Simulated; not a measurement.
**Charge transition levels of Ti started on an Al site in wurtzite AlN**

Supercell of 96 atoms (a = 9.341 Å, b = 10.787 Å, c = 9.967 Å, α = 90.00°, β = 90.00°, γ = 90.00°), the single k point (¼, ¼, ¼) without its symmetry partners, the program with PAW and plane waves, without spin–orbit coupling. Each charge state was relaxed with PBEsol; where several starts ran, each row takes the lowest. The valence top and gap of the host come from its small cell on a dense mesh, with the band extrema sought between the mesh points, lined up by the mean potential. Energies hold the monopole and alignment terms (assumed dielectric constant 8.5) and put the Fermi level at the host's valence top.

PBEsol (host gap 4.09 eV):

```
charge  energy less that of q = +1 (eV)  moment (μB)  nearest atoms to the placed atom or the middle of the vacant sites (Å)
    +1                            0.000          0.0                                          N 1.91, N 1.91, N 1.91, N 1.93
     0                            3.167          1.0                                          N 1.94, N 1.99, N 1.99, N 2.06
   −1*                            7.305          2.0                                          N 2.02, N 2.02, N 2.03, N 2.21
```

(1) Where do the PBEsol transition levels lie? A level (q/q′) is [E(q′) − E(q)]/(q − q′).

* the charge sits partly or wholly in a band of the host, so this cell can't place a level with this state, and a match or miss with it says little.

A level within a few tenths of an eV of an edge may be shallow, or near the edge only because that functional's gap is too small. A cell of this size at one k point can't place a shallow carrier.

Semilocal functionals tend to spread a hole or an electron that a hybrid traps.

By PBEsol the host's top filled band at this k point lies 0.20 eV below the valence top and its lowest empty band 0.77 eV above the conduction edge. A charge in those bands shifts the levels by as much, and the point-charge term doesn't apply to it.

A level outside the gap means that one of its two charge states isn't stable for a Fermi level in the gap, in this cell.

Answers

(1) Among the charges computed, from the valence top: (+1/0) at 3.17 eV; (0/−1) at 4.14 eV (with a starred state), above the gap.

Titanium on the Al site acts as a deep donor in this calculation, with (+1/0) at 3.17 eV, high in the PBEsol gap. Ti brings one more valence electron than the Al it replaces. In the positive state that electron is gone, leaving Ti(IV) with an empty 3d shell and no moment; the neutral state is Ti(III), 3d¹, with a moment of 1.0 μB. In a roughly tetrahedral nitride field the electron enters an e-type d orbital rather than a diffuse host-like state, which explains the level's depth.

The listed Ti–N distances grow from 1.91–1.93 Å to 1.94–2.06 Å on electron capture, as expected for a larger, less charged ion. Their uneven growth suggests a Jahn–Teller contribution from the singly occupied e shell.

The host gap is well below the measured gap of AlN, a usual result of the missing derivative discontinuity in semilocal functionals, so the donor's ionization energy remains uncertain. Whether Ti prefers this site over others is not addressed by these energies.

Run times: 6 of the runs behind this took 0.7 to 31 s of wall time each (median 6.8 s), on 7 to 8 threads of Arm Neoverse V2 (where recorded), plus one NVIDIA GB200 or GB300 GPU for 4 of the runs. Among them: PBEsol single point (3 runs), 0.7 to 31 s each on 7 to 8 threads, plus one NVIDIA GB300 GPU for one of the runs; PBEsol relaxation (2 runs, 96 atoms), 8.7 to 9.5 s each on one NVIDIA GB200 GPU, with 8 threads. The times give a sense of scale, and aren't a controlled comparison. Some machines were shared, so the times are rough. The program was a development build.
